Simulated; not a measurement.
Level of theory: DFT PBE, scalar-relativistic, plane waves, PAW. Several structures of Zn2SbO4 were relaxed, and the powder pattern of one of them was computed from 10° to 70° in 2θ (λ = 1.5406 Å; lines under 1 % are left out).

Cu Kα1 powder pattern (kinematic, no thermal factors).
2θ (°) (relative intensity): 22.93 (44), 25.38 (64), 26.25 (100), 34.46 (47), 35.13 (69), 38.48 (2), 41.80 (7), 45.27 (41), 46.84 (46), 51.33 (8), 52.77 (9), 54.02 (29), 54.49 (25), 57.66 (13), 59.44 (20), 62.17 (2), 62.88 (20), 66.63 (3), 67.18 (23), 68.41 (13)

Question: Which structure gives it?
A.

Space group I4/mmm (No. 139). a = 3.860 Å, b = 3.860 Å, c = 12.000 Å, α = 90.00°, β = 90.00°, γ = 90.00°
```
atom  site  symmetry       x       y       z
  Zn    4e       4mm  0.0000  0.0000  0.3442
  Sb    2a     4/mmm  0.0000  0.0000  0.0000
   O    8g      2mm. 0.5000  0.0000  0.1091
```

B.

Space group P-4m2 (No. 115). a = 3.876 Å, b = 3.876 Å, c = 7.013 Å, α = 90.00°, β = 90.00°, γ = 90.00°
```tsv
atom	site	symmetry	x	y	z
Zn	2g	2mm.	0.5000	0.0000	0.4181
Sb	1b	-4m2	0.5000	0.5000	0.0000
O	2g	2mm.	0.5000	0.0000	0.1161
O	1c	-4m2	0.5000	0.5000	0.5000
O	1d	-4m2	0.0000	0.0000	0.5000
```

C.

Space group Pm (No. 6). a = 5.124 Å, b = 3.485 Å, c = 5.564 Å, α = 90.00°, β = 112.81°, γ = 90.00°
```tsv
atom	site	symmetry	x	y	z
Zn	1a	m	0.9155	0.0000	0.9089
Zn	1b	m	0.6168	0.5000	0.1494
Sb	1b	m	0.2245	0.5000	0.5324
O	1a	m	0.1783	0.0000	0.7224
O	1b	m	0.6394	0.5000	0.7631
O	1a	m	0.8248	0.0000	0.2207
O	1b	m	0.2607	0.5000	0.1931
```

Answer: B. Its strongest line, at 2θ = 26.25°, has d = λ/(2 sin θ) = 3.392 Å and is the (1 0 1) reflection of the conventional P-4m2 cell with a = 3.876 Å, c = 7.013 Å. The others have their strongest lines at 32.2° (A); 30.3° (C).

The cells needn't be stable.
